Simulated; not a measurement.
The cell is B4SbP3 as one 8-atom ordering (Cm) on the zincblende lattice; cell and atoms were relaxed with r2SCAN. Space group Cm (No. 8), monoclinic; a = 11.047 Å, b = 3.329 Å, c = 5.792 Å, β = 99.9° in the conventional setting, 13.11 Å³ an atom. Around P lie 4 B at 1.96–2.05 Å; around P lie 4 B at 1.94–2.03 Å; around P lie 4 B at 1.91–2.01 Å; around Sb lie 4 B at 2.16–2.24 Å and 2 Sb at 3.33 Å; around B lie 3 P at 2.02 Å and 1 Sb at 2.24 Å; around B lie 4 P at 2.01–2.05 Å; around B lie 3 P at 1.96–1.98 Å and 1 Sb at 2.21 Å; around B lie 2 P at 1.91–1.94 Å and 2 Sb at 2.16 Å.

```cif
data_structure
_symmetry_space_group_name_H-M 'P 1'
_symmetry_Int_Tables_number 1
_cell_length_a 5.7688
_cell_length_b 5.7688
_cell_length_c 5.7920
_cell_angle_alpha 99.476
_cell_angle_beta 99.476
_cell_angle_gamma 33.536
_cell_volume 104.90
loop_
_atom_site_label
_atom_site_type_symbol
_atom_site_fract_x
_atom_site_fract_y
_atom_site_fract_z
_atom_site_occupancy
P1 P 0.00476 0.00476 0.00858 1
P2 P 0.49833 0.49833 0.49316 1
P3 P 0.74795 0.74795 0.25157 1
Sb1 Sb 0.24996 0.24996 0.74871 1
B1 B 0.45547 0.45547 0.81809 1
B2 B 0.93257 0.93257 0.31234 1
B3 B 0.18457 0.18457 0.08770 1
B4 B 0.67638 0.67638 0.52984 1
```

The questions ask for values computed with an electronic-structure code on this geometry. Non-magnetic throughout. Whether this structure exists isn't addressed.

Given (8×8×4 mesh): The r2SCAN gap is indirect, 0.72 eV (Γ to k = (0.414, 0.414, -0.182)), below the direct gap of 1.09 eV at k = (0.414, 0.414, -0.182).

**Question.** Estimate the gap with HSE06 on 4×4×4.

**Answer.** HSE06 gives an indirect gap of 1.23 eV, from Γ to k = (0.414, 0.414, -0.182); the least direct gap is 1.59 eV at k = (0.414, 0.414, -0.182). The gap differs by +0.51 eV from r2SCAN's.

**Question.** What does PBE0 give for the gap (4×4×4 mesh)?

**Answer.** With PBE0 the valence top lies at Γ and the conduction bottom at k = (0.414, 0.414, -0.182), 1.91 eV higher; the smallest vertical gap, at k = (0.414, 0.414, -0.182), is 2.29 eV. The gap differs by +1.19 eV from r2SCAN's.

**Question.** What do these levels agree on?

**Answer.** Among these functionals the gap stays indirect.

Where an edge lies off the special points, it is a point of the mesh or the k point where a search put PBE's edge or least direct gap, reused for the other functionals, whose own edges may lie a little apart.

Coordinates of k points refer to the reciprocal vectors of the primitive cell of the runs.

The meshes of the hybrids are coarse, so their gaps aren't converged to the digits shown.

PBE's own run along the path (0.62 eV) came before the search for the edges and missed one, so it isn't listed.

Run times: 7 timed runs behind this (inputs of 8 atoms) needed 5.1 to 84 s of wall time each (median 25 s), on 4 threads of Intel Xeon 6975P-C (Granite Rapids). For example: PBE band structure, 5.1 s; r2SCAN single point, 6.8 s; PBE relaxation, 24 s; r2SCAN relaxation, 26 s; HSE06 single point, 72 s; PBE0 single point, 84 s. Launch command: `dft run input.yaml --threads 4 --pin off --max-ram 6451MiB --backend cpu --events-out ev --progress --plain --runs-dir out`. Each time covers all that its run computed. The hosts were shared, so the times are rough. The program was a development build.
